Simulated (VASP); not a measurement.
Write the native input for VASP 6.6.1 that does the following.

```
Task                   : single point
Functional             : PBE
Potentials or basis    : VASP PAW PBE potentials, release 64 (Al)
Cutoff                 : 520 eV
k mesh                 : 2 × 3 × 1
Occupations            : gaussian, width 0.05 eV
Spin                   : no spin polarisation
Dipole correction      : no
Further INCAR settings : LREAL = Auto; ALGO = Fast; EDIFF = 1e-06; NBANDS = 48
```

The structure of Al lies in POSCAR:

```
Al
1.0
    8.1000000000      0.0000000000      0.0000000000
    0.0000000000      5.7275650000      0.0000000000
    0.0000000000      0.0000000000     17.7275650000
Al
21
Direct
    0.0000000000      0.0000000000      0.0564093000
    0.5000000000      0.0000000000      0.0564093000
    0.0000000000      0.5000000000      0.0564093000
    0.5000000000      0.5000000000      0.0564093000
    0.2500000000      0.2500000000      0.1371813000
    0.7500000000      0.2500000000      0.1371813000
    0.2500000000      0.7500000000      0.1371813000
    0.7500000000      0.7500000000      0.1371813000
    0.0043866808      0.0007477535      0.2126484774
    0.4956018137      0.0008576662      0.2126548485
    0.0043589478      0.4989739176      0.2126408403
    0.4955854122      0.4990161339      0.2126446820
    0.2499561624      0.2498736152      0.3006304888
    0.7499609147      0.2496601090      0.2854819426
    0.2499766355      0.7498766712      0.2978279563
    0.7499609405      0.7496682045      0.2917018782
   -0.0059862463     -0.0044876209      0.3665866083
    0.5059288002     -0.0045459634      0.3666028864
   -0.0059852410      0.5040869338      0.3665797639
    0.5058689250      0.5040463722      0.3665793679
    0.7500136476      0.2498997182      0.4376266583
```

The cell was built by a generator and needn't be a form met in nature.

The input as run:

INCAR

```
PREC = Accurate
ENCUT = 520
EDIFF = 1E-6
ISMEAR = 0
SIGMA = 0.05
LREAL = Auto
LASPH = True
NELM = 100
ALGO = Fast
ISIF = 2
LWAVE = False
LCHARG = False
GGA = PE
NBANDS = 48
```

KPOINTS

```
Automatic mesh
0
Gamma
  2 3 1
```

Potentials or basis: VASP PAW PBE potentials, release 64 (Al).

Command:

```console
$ cat potpaw_PBE.64/Al/POTCAR > POTCAR
$ mpirun -np 1 vasp_std > vasp.out
```

It gave:

```yaml
Largest_force: 0.598 eV/Å
Band_gap_on_the_k_mesh: none (metal or under the smearing width)
```

Caveat: the k mesh is coarse (spacing up to 0.39 Å⁻¹), so the values aren't converged.

It took 7.5 min on 1 thread of Intel(R) Xeon(R) Platinum 8488C (Sapphire Rapids) (shared host), peak memory 0.77 GiB.
